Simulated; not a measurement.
A relaxation of cell and atoms of BAs as a honeycomb monolayer with the program, at the level HSE06. The starting cell comes from a relaxation with r2SCAN.

Input file:
```yaml
crystal:
  lattice:
    - [3.3657076161, 0.0, 0.0]
    - [-1.6828538081, 2.9147882972, 0.0]
    - [0.0, 0.0, 24.6]
  atoms:
    - { symbol: B, position: [0.3333333333, 0.6666666667, 0.3333308582] }
    - { symbol: As, position: [0.6666666667, 0.3333333333, 0.3333358084] }
  periodic: [true, true, false]
kpoints:
  mp_grid: { grid: [6, 6, 1] }
hamiltonian:
  xc: hse06
scf:
  occupations: { method: fermi_dirac, width: 0.02 }
relax:
  f_tol: 0.005
  cell: {}
```

It took 85 s on 1 × NVIDIA H100 80GB HBM3 with 2 threads of AMD EPYC 7R13 Processor (Zen 3), on a shared host, load about 1.7 per core; peak host memory 2.7 GiB.

Output, abridged:
```
Warning: the atoms were moved onto the symmetric positions of the space group found under crystal.symmetry.tolerance 1.0e-5 (fractional […]
Functional definition: HSE06
Crystal: 2 atoms, lattice volume = 241.334 Å³
Basis set: ecut = 420 eV, 4751 PW (Γ)
Bands: 13, of which v1, the nominal top of the filled ones, is band 9 counted from 1 (8 counted from 0)
Symmetry: 12 space group operations
Space group: P-6m2 (ITA 187)
k-points: 7 of 36 (time reversal used)
Exchange kernel: α = 0.2500, screened, ω = 0.2079 Å⁻¹, Wigner–Seitz truncation, v(0) = 1045.5284 eV·Å³, q-mesh 6×6×1
preconditioner: auto → none  [insulator: Δε(μ)=1.187 eV  σ=0.020 eV  ℏωp=6.8 eV]
relax step 1: F+E_penalty+E_count = -5012.59790842 eV  P = -0.119 N/m  Ω = 241.334 Å³
relax step 2: F+E_penalty+E_count = -5012.59796289 eV  P = -0.050 N/m  Ω = 241.142 Å³
relax step 3: F+E_penalty+E_count = -5012.59794252 eV  P = -0.050 N/m  Ω = 241.142 Å³  (SCF on a basis re-selected at this cell)
relax step 4: F+E_penalty+E_count = -5012.59796115 eV  P = +0.000 N/m  Ω = 241.003 Å³
relax step 5: F+E_penalty+E_count = -5012.59795129 eV  P = +0.000 N/m  Ω = 241.003 Å³  (SCF on a basis re-selected at this cell)
hybrid SCF converged: 2 outer / 5 inner (+0 warm-up)
Free energy (F): -5012.597951 eV
Fermi energy:    -4.608988 eV
--- 2D stress c σ (N/m, compression-positive) ---
        0.000034       0.000000       0.000000
        0.000000       0.000034       0.000000
        0.000000       0.000000       0.000000
  P = ½ c Tr σ = 0.0000 N/m
--- Relaxed structure (3 steps of the walk, 3 accepted, 2 SCFs on fresh bases) ---
  F+E_penalty+E_count = -5012.59795129 eV
  cell:  # Å, volume = 241.0033 Å³
    - [3.363401, 0.000000, 0.000000]
    - [-1.681701, 2.912791, 0.000000]
    - [0.000000, 0.000000, 24.600000]
  atoms:
    - { symbol: B, position: [0.333333, 0.666667, 0.333333] }
    - { symbol: As, position: [0.666667, 0.333333, 0.333333] }
```

The walk took 3 steps and changed the area by -0.1 %. The last SCF, on a fresh basis, lies 0.0 meV an atom below the first. Final cell: in-plane lattice: a = 3.363 Å, b = 3.363 Å, γ = 120.0°; thickness between the outer nuclei 0.00 Å. B is surrounded by 3 As at 1.94 Å; As is surrounded by 3 B at 1.94 Å.

Computed, not measured; no magnetism was allowed, and whether the structure is a known phase isn't checked.
